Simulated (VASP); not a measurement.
A run of VASP 6.6.1 is set up as follows.

INCAR

```
PREC     = Accurate       # precision mode
ENCUT    = 520            # plane-wave cutoff, eV
EDIFF    = 1E-6           # SCF threshold, eV
ISMEAR   = 0              # smearing method
SIGMA    = 0.03           # smearing width, eV
LREAL    = False          # projectors in reciprocal space
LASPH    = True           # aspherical terms in the spheres
NELM     = 60             # most SCF steps
ALGO     = Normal         # electronic algorithm
ISIF     = 3              # what is computed and relaxed
LWAVE    = False          # write WAVECAR
LCHARG   = False          # write CHGCAR
GGA      = CA             # functional
IBRION   = 2              # ionic algorithm
NSW      = 60             # ionic steps
EDIFFG   = -0.01          # ionic threshold
```

File KPOINTS:

```
regular mesh
0
Gamma
  4 4 4
```

File POSCAR:

```
InGaAs2
1.0
    0.0000000000      5.8600000000      5.8600000000
    5.8600000000      0.0000000000      5.8600000000
    5.8600000000      5.8600000000      0.0000000000
In Ga As
4 4 8
Direct
    0.0000000000      0.0000000000      0.0000000000
    0.0000000000      0.5000000000      0.0000000000
    0.0000000000      0.5000000000      0.5000000000
    0.5000000000      0.5000000000      0.5000000000
    0.0000000000      0.0000000000      0.5000000000
    0.5000000000      0.0000000000      0.0000000000
    0.5000000000      0.0000000000      0.5000000000
    0.5000000000      0.5000000000      0.0000000000
    0.1250000000      0.1250000000      0.1250000000
    0.1250000000      0.1250000000      0.6250000000
    0.1250000000      0.6250000000      0.1250000000
    0.1250000000      0.6250000000      0.6250000000
    0.6250000000      0.1250000000      0.1250000000
    0.6250000000      0.1250000000      0.6250000000
    0.6250000000      0.6250000000      0.1250000000
    0.6250000000      0.6250000000      0.6250000000
```

Potentials or basis: VASP PAW LDA potentials, release 64 (In_d, Ga_d, As).

Launch:

```sh
$ cat potpaw_LDA.64/In_d/POTCAR potpaw_LDA.64/Ga_d/POTCAR potpaw_LDA.64/As/POTCAR > POTCAR
$ mpirun -np 1 vasp_std > vasp.out
```

(1) What does it give for the relaxed cell?

(2) Predict the band gap on the k mesh.

## Answers

(1) a = 8.236 Å, b = 8.236 Å, c = 8.241 Å, α = 59.98°, β = 59.98°, γ = 60.11°.

(2) 0.03 eV, direct.

Caveat: spin-orbit coupling is left out, which moves the levels of the heavy elements.

The LDA cell relaxation behind this (16 atoms in its input) took 59 min of wall time on one MPI rank of AMD EPYC 9R45 (Zen 5). The host was shared with other jobs.
